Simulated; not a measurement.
## Structures of Si₃Ge: which is lowest?

Plane-wave DFT with scalar-relativistic PAW potentials, cutoff 420 eV, Γ-centred meshes chosen by cell and gap, Gaussian smearing with energies taken to zero width. Every cell was relaxed (cell and atoms) in a run of its own, within the symmetry of its start. Functional: PBE.

Relaxed structures (starts from databases or built by putting these elements on another compound's sites):
A. P6_3/mmc, 8 atoms in the computed cell, a = 4.400 Å, c = 8.229 Å; sites (symmetry × multiplicity) Si -6m2 × 2 + 3m. × 4, Ge -6m2 × 2; start: built
B. P4/mmm, 4 atoms in the computed cell, a = 4.746 Å, c = 2.812 Å; sites (symmetry × multiplicity) Si 4/mmm × 1 + mmm. × 2, Ge 4/mmm × 1; start: built
C. R-3c, 8 atoms in the computed cell, a = 6.134 Å, c = 12.299 Å; sites (symmetry × multiplicity) Si .2 × 18, Ge -3. × 6; start: built
D. I4/mmm, 4 atoms in the computed cell, a = 3.673 Å, c = 9.670 Å; sites (symmetry × multiplicity) Si -4m2 × 4 + 4/mmm × 2, Ge 4/mmm × 2; start: built

Rank them by energy. Could pressure change the order?

| structure | group | E − E(lowest) (meV/atom) | V (Å³/atom) | gap on mesh (eV) |
| --- | --- | --- | --- | --- |
| C | R-3c | 0.0 | 16.70 | 0.00 |
| B | P4/mmm | 27.7 | 15.84 | 0.00 |
| D | I4/mmm | 51 | 16.31 | 0.00 |
| A | P6_3/mmc | 180 | 17.24 | 0.00 |

C is lowest, 28 meV/atom under B. B is denser by 0.86 Å³/atom, so pressure favours it: ΔE/ΔV, with ΔE in eV and 1 eV/Å³ = 160.2 GPa, gives about 5 GPa for equal enthalpy if both cells were rigid, a rough figure since the two compress differently. Other structures may lie lower than all of these, and vibrations aren't counted.

Run times: 4 timed runs behind this (PBE cell relaxation; inputs of 4 to 8 atoms) took 2.6 to 6.9 min of wall time each, on one thread of Intel Xeon Platinum 8375C (Ice Lake) or Intel Xeon Platinum 8488C (Sapphire Rapids). Launch command: `dft run input.yaml --threads 1 --pin off --max-ram 2560MiB --backend cpu --events-out ev --progress --plain --runs-dir out`. The hosts were shared, and the program was a development build.
